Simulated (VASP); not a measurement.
# Bi6Te7Se2 (Cm) in VASP: a series of runs, part 2 of 2

VASP 6.6.1. The steps go on from the part before.

## (3) Relaxation of cell and atoms, PBEsol

This run uses another cell than the first one, of 32.49 Å³/atom, 0.997 times its volume.

Input file INCAR:

```
SYSTEM = Bi6Te7Se2
ALGO = Normal
EDIFF = 1E-7
EDIFFG = -0.005
ENCUT = 600
GGA = PS
IBRION = 2
ISIF = 3
ISMEAR = 0
KPAR = 4
LASPH = .True.
LCHARG = .False.
LREAL = .False.
LWAVE = .False.
NELM = 80
NSW = 90
PREC = Accurate
SIGMA = 0.03
```

Input file KPOINTS:

```
k-points
0
Gamma
  4 4 4
  0 0 0
```

Input file POSCAR:

```
Bi6Te7Se2                               
1.0
    6.4868079741     -3.7451603310      0.0087596568
   -0.0003043910     -7.4908478728      0.0043798284
    2.1522766316     -1.2426174910    -10.0261105100
  Bi              Se              Te            
     6     2     7
Direct
     0.0581827762570441    0.6666666700000057    0.8061478363275849
     0.7311839759039079    0.3406230753825082    0.8048455306303793
     0.4051403912864303    0.9927102546174772    0.8048455306303866
     0.2677252939829949    0.6666666700000056    0.1982120293206015
     0.9266827801914588    0.3478769725477096    0.1977076635037667
     0.6078930927392042    0.9854563574522818    0.1977076635037884
     0.6622545583150355    0.6666666700000002    0.0021843904743644
     0.8909993373513685    0.6666666700000079    0.3491029857958454
     0.3367966475832629    0.3287437669184963    0.0028104388609048
     0.9988737545017522    0.0045895630814991    0.0028104388609018
     0.5434126817416436    0.3267405159762875    0.3707997783935397
     0.2034865377179187    0.0065928140237181    0.3707997783935377
     0.4503407184916932    0.6666666699999999    0.6300877626308272
     0.1265088451098831    0.3306764237165117    0.6309690863367858
     0.7905186088263954    0.0026569062834914    0.6309690863367858
```

Potentials or basis: VASP PAW PBE potentials, release 64 (Bi_d, Se, Te).

Started as:

```bash
$ cat potpaw_PBE.64/Bi_d/POTCAR potpaw_PBE.64/Se/POTCAR potpaw_PBE.64/Te/POTCAR > POTCAR
$ mpirun -np 4 vasp_std > vasp.out
```

OUTCAR:

```text
SYSTEM = Bi6Te7Se2
   EDIFF = 1E-7
   EDIFFG = -0.005
   ENCUT = 600
   GGA = PS
   IBRION = 2
   ISIF = 3
   ISMEAR = 0
   LASPH = .True.
   LREAL = .False.
   NELM = 80
   NSW = 90
   PREC = Accurate

 ion  position               nearest neighbor table
   1  0.058  0.667  0.806-  15 3.04  14 3.04  13 3.06   7 3.17  10 3.23   9 3.23
   2  0.731  0.341  0.805-  14 3.04  13 3.05  15 3.07   7 3.13  10 3.20   9 3.20
   3  0.405  0.993  0.805-  15 3.04  13 3.05  14 3.07   7 3.13   9 3.20  10 3.20
   4  0.268  0.667  0.198-   8 2.88  12 3.06  11 3.06   7 3.16  10 3.19   9 3.19
   5  0.927  0.348  0.198-   8 2.88  11 3.06  12 3.07   7 3.12   9 3.19  10 3.21
   6  0.608  0.985  0.198-   8 2.88  12 3.06  11 3.07   7 3.12  10 3.19   9 3.21
   7  0.662  0.667  0.002-   6 3.12   5 3.12   3 3.13   2 3.13   4 3.16   1 3.17
   8  0.891  0.667  0.349-   6 2.88   5 2.88   4 2.88
   9  0.337  0.329  0.003-   4 3.19   5 3.19   3 3.20   2 3.20   6 3.21   1 3.23
  10  0.999  0.005  0.003-   4 3.19   6 3.19   2 3.20   3 3.20   5 3.21   1 3.23
  11  0.543  0.327  0.371-   4 3.06   5 3.06   6 3.07  15 3.59  14 3.59  13 3.62
  12  0.203  0.007  0.371-   4 3.06   6 3.06   5 3.07  14 3.59  15 3.59  13 3.62
  13  0.450  0.667  0.630-   3 3.05   2 3.05   1 3.06  12 3.62  11 3.62
  14  0.127  0.331  0.631-   1 3.04   2 3.04   3 3.07  12 3.59  11 3.59
  15  0.791  0.003  0.631-   1 3.04   3 3.04   2 3.07  11 3.59  12 3.59

  LATTYP: Found a base centered monoclinic cell.
 ALAT       =     7.4903257826
 B/A-ratio  =     1.7322121726
 C/A-ratio  =     1.3790501097
 COS(beta)  =    -0.2394597840

  Lattice vectors:

 A1 = (  -6.4871123651,  -3.7456875418,  -0.0043798284)
 A2 = (   0.0003043910,   7.4908478728,  -0.0043798284)
 A3 = (   2.1522766316,  -1.2426174910, -10.0261105100)

Analysis of symmetry for initial positions (statically):
=====================================================================
 Subroutine PRICEL returns:
 Original cell was already a primitive cell.

 Routine SETGRP: Setting up the symmetry group for a
 base centered monoclinic supercell.

 Subroutine GETGRP returns: Found  2 space group operations
 (whereof  1 operations were pure point group operations)
 out of a pool of  4 trial point group operations.

The static configuration has the point symmetry C_1 .
 The point group associated with its full space group is C_1h.

Analysis of symmetry for dynamics (positions and initial velocities):
=====================================================================
 Subroutine PRICEL returns:
 Original cell was already a primitive cell.

 Routine SETGRP: Setting up the symmetry group for a
 base centered monoclinic supercell.

 Subroutine GETGRP returns: Found  2 space group operations
 (whereof  1 operations were pure point group operations)
 out of a pool of  4 trial point group operations.

The dynamic configuration has the point symmetry C_1 .
 The point group associated with its full space group is C_1h.

 Subroutine INISYM returns: Found  2 space group operations
 (whereof  1 operations are pure point group operations),
 and found     1 'primitive' translations

----------------------------------------------------------------------------------------

                                     Primitive cell

  volume of cell :     487.3383

  direct lattice vectors                    reciprocal lattice vectors
[... 97 lines left out ...]
   dimension x,y,z NGX =    60 NGY =   60 NGZ =   84
   dimension x,y,z NGXF=   120 NGYF=  120 NGZF=  168
   ions per type =               6   2   7
   NGX,Y,Z   is equivalent  to a cutoff of  13.32, 13.32, 13.52 a.u.
   NGXF,Y,Z  is equivalent  to a cutoff of  26.63, 26.63, 27.04 a.u.
 SYSTEM =  Bi6Te7Se2
   PREC   = accura    normal or accurate (medium, high low for compatibility)
   ISTART =      0    job   : 0-new  1-cont  2-samecut
   ICHARG =      2    charge: 1-file 2-atom 10-const
   ISPIN  =      1    spin polarized calculation?
   LNONCOLLINEAR =      F non collinear calculations
   LSORBIT =      F    spin-orbit coupling
   LASPH  =      T    aspherical Exc in radial PAW
   ENCUT  =  600.0 eV  44.10 Ry    6.64 a.u.  14.96 14.96 20.63*2*pi/ulx,y,z
   NELM   =     80;   NELMIN=  2; NELMDL= -5     # of ELM steps
   EDIFF  = 0.1E-06   stopping-criterion for ELM
   LREAL  =      F    real-space projection
   EDIFFG = -.5E-02   stopping-criterion for IOM
   NSW    =     90    number of steps for IOM
   IBRION =      2    ionic relax: 0-MD 1-quasi-New 2-CG
   NFREE  =      1    steps in history (QN), initial steepest desc. (CG)
   ISIF   =      3    stress and relaxation
   ISYM   =      2    0-nonsym 1-usesym 2-fastsym
   POTIM  = 0.5000    time-step for ionic-motion
   TEBEG  =    0.0;   TEEND  =   0.0 temperature during run
   PSTRESS=    0.0 pullay stress
   NELECT =     144.0000    total number of electrons
   NUPDOWN=      -1.0000    fix difference up-down
   EMIN   =  10.00;   EMAX   =-10.00  energy-range for DOS
   EFERMI =   0.00;   METHOD = LEGACY
   ISMEAR =     0;   SIGMA  =   0.03  broadening in eV -4-tet -1-fermi 0-gaus
   EFERMI_NEDOS =   21; number of points for ismear=-14 and -15
   IALGO  =     38    algorithm
   IMIX   =      4    mixing-type and parameters
     AMIX     =   0.40;   BMIX     =  1.00
     AMIX_MAG =   1.60;   BMIX_MAG =  1.00
  volume/ion in A,a.u.               =      32.49       219.25
  Fermi-wavevector in a.u.,A,eV,Ry     =   1.090399  2.060555 16.176921  1.188970
  Thomas-Fermi vector in A             =   2.226623
   LORBIT       =      0    0 simple, 1 ext, 2 COOP (PROOUT), +10 PAW based schemes
   GGA     = PS    functional components
   LHFCALC =     F    Hartree Fock is set to
   AEXX    =    0.0000 exact exchange contribution
   IVDW    =     0    specifies the selected vdW correction
   LEPSILON=     F    determine dielectric tensor
   LRPA    =     F    only Hartree local field effects (RPA)
 conjugate gradient relaxation of ions
 non-spin polarized calculation
 Gauss-broadening in eV      SIGMA  =   0.03
  energy-cutoff  :      600.00
  volume of cell :      487.34
 maximum number of plane-waves:     16307
   NGX = 29   NGY = 29   NGZ = 41

--------------------------------------- Ionic step        1  -------------------------------------------

 number of electron     144.0000001 magnetization

 Free energy of the ion-electron system (eV)
  ---------------------------------------------------
  ext. energy  EPLUGINS =         0.00000000
  ---------------------------------------------------
  free energy    TOTEN  =       -61.93955959 eV

  energy without entropy =      -61.93955128  energy(sigma->0) =      -61.93955544

------------------------ aborting loop because EDIFF is reached ----------------------------------------

  FORCE on cell =-STRESS in cart. coord.  units (eV):
  Direction    XX          YY          ZZ          XY          YZ          ZX
  --------------------------------------------------------------------------------------
  -------------------------------------------------------------------------------------
  Total       -0.0081528     -0.0060144     -0.0096883      0.0018519     -0.0003088      0.0005349
  in kB       -0.0268033     -0.0197730     -0.0318512      0.0060885     -0.0010151      0.0017587
  external PRESSURE =      -0.0261425 kB  Pullay stress =       0.0000000 kB
[... 85 lines left out ...]
--------------------------------------- Ionic step        3  -------------------------------------------

 number of electron     144.0000001 magnetization

 Free energy of the ion-electron system (eV)
  ---------------------------------------------------
  ext. energy  EPLUGINS =         0.00000000
  ---------------------------------------------------
  free energy    TOTEN  =       -61.93957764 eV

  energy without entropy =      -61.93956934  energy(sigma->0) =      -61.93957349

 E-fermi :   5.9593     XC(G=0):  -9.5453

 val. band max:        5.8981005045   @ k =   0.0000   0.0000   0.0000
 cond. band min:       6.0204035193   @ k =   0.0000   0.0000   0.0000
 fundamental gap:      0.1223030148
 Fermi energy:         5.9592520135

 k-point     1 :       0.0000    0.0000    0.0000
  band No.  band energies     occupation
      1     -17.2422      2.00000
      2     -17.2356      2.00000
      3     -17.2320      2.00000
      4     -17.2278      2.00000
      5     -17.2268      2.00000
      6     -17.2247      2.00000
[... 2077 lines left out ...]
     83       8.5723      0.00000
     84       8.7066      0.00000
 [bands above 84 left out]

------------------------ aborting loop because EDIFF is reached ----------------------------------------

  FORCE on cell =-STRESS in cart. coord.  units (eV):
  Direction    XX          YY          ZZ          XY          YZ          ZX
  --------------------------------------------------------------------------------------
  -------------------------------------------------------------------------------------
  Total        0.0396443      0.0310737      0.0407697     -0.0074223     -0.0078953      0.0136749
  in kB        0.1303698      0.1021857      0.1340708     -0.0244081     -0.0259635      0.0449699
  external PRESSURE =       0.1222088 kB  Pullay stress =       0.0000000 kB
[... 30 lines left out ...]
  FREE ENERGIE OF THE ION-ELECTRON SYSTEM (eV)
  ---------------------------------------------------
  free  energy   TOTEN  =       -61.9395776404 eV

  energy  without entropy=      -61.9395693438  energy(sigma->0) =      -61.93957349

 reached required accuracy - stopping structural energy minimisation
```

Wall time 9.1 min (4 MPI ranks of Intel Xeon 6975P-C (Granite Rapids), shared host); peak memory 1.3 GiB.

Results:

* Free energy: -61.9396 eV
* Relaxed volume: 32.48 Å³/atom
* Relaxed cell: a = 7.490 Å, b = 7.490 Å, c = 10.328 Å, α = 83.12°, β = 76.15°, γ = 60.00°
* Space group after relaxing (to 0.05 Å): Cm (No. 8)
* Energy gained by relaxing: 0.0 meV/atom
* Ionic steps: 3
* Pressure after relaxing: 0.0 GPa
* Largest force after relaxing: 0.004 eV/Å
* Band gap on the k mesh: 0.12 eV, direct

Forces on the atoms (eV/Å):
```
Bi  -0.003  0.002 -0.001
Bi  -0.001  0.000  0.000
Bi   0.000  0.001  0.000
Bi   0.002 -0.001  0.001
Bi   0.000  0.000 -0.001
Bi   0.000  0.000 -0.001
Se   0.000  0.000  0.000
Se   0.002 -0.001  0.003
Te   0.001  0.000  0.000
Te   0.000 -0.001  0.000
Te   0.000  0.000  0.000
Te   0.000  0.000  0.000
Te  -0.002  0.001 -0.002
Te   0.000  0.001  0.000
Te   0.000 -0.001  0.000
```

Final structure:
```yaml
crystal:
  lattice:
    - [6.48613, -3.74477, 0.00881]
    - [-0.00046, -7.49034, 0.00441]
    - [2.15199, -1.24245, -10.02500]
  atoms:
    - { symbol: Bi, position: [0.05807, 0.66667, 0.80618] }
    - { symbol: Bi, position: [0.73115, 0.34065, 0.80490] }
    - { symbol: Bi, position: [0.40513, 0.99269, 0.80490] }
    - { symbol: Bi, position: [0.26778, 0.66667, 0.19814] }
    - { symbol: Bi, position: [0.92668, 0.34788, 0.19766] }
    - { symbol: Bi, position: [0.60789, 0.98546, 0.19766] }
    - { symbol: Se, position: [0.66225, 0.66667, 0.00220] }
    - { symbol: Se, position: [0.89115, 0.66667, 0.34903] }
    - { symbol: Te, position: [0.33685, 0.32870, 0.00281] }
    - { symbol: Te, position: [0.99889, 0.00463, 0.00281] }
    - { symbol: Te, position: [0.54342, 0.32675, 0.37081] }
    - { symbol: Te, position: [0.20350, 0.00658, 0.37081] }
    - { symbol: Te, position: [0.45021, 0.66667, 0.63014] }
    - { symbol: Te, position: [0.12652, 0.33065, 0.63097] }
    - { symbol: Te, position: [0.79050, 0.00268, 0.63097] }
```

Levels at points of the mesh, in eV from the valence-band top:
```tsv
k point	band 69	band 70	band 71	band 72	band 73	band 74	band 75	band 76
(0.00, 0.00, 0.00)	-0.93	-0.67	-0.54	0.00	0.12	0.76	0.76	1.18
(0.50, 0.00, 0.00)	-0.74	-0.61	-0.53	-0.45	0.54	1.03	1.08	1.21
(0.00, 0.50, 0.00)	-0.70	-0.68	-0.57	-0.32	0.82	0.94	1.02	1.26
(0.00, 0.00, 0.50)	-1.02	-0.88	-0.80	-0.47	0.68	1.18	1.19	1.32
(0.50, 0.00, 0.50)	-0.99	-0.94	-0.90	-0.83	0.94	1.29	1.36	1.48
(0.00, 0.50, 0.50)	-1.15	-1.12	-1.02	-0.56	0.54	1.23	1.53	1.71
```

Caveat: the PAW data sets were made with another functional, which shifts forces and pressure a little; spin-orbit coupling is left out, which as a rule narrows the gap of such compounds by several tenths of an eV. A k mesh can miss the band edges.
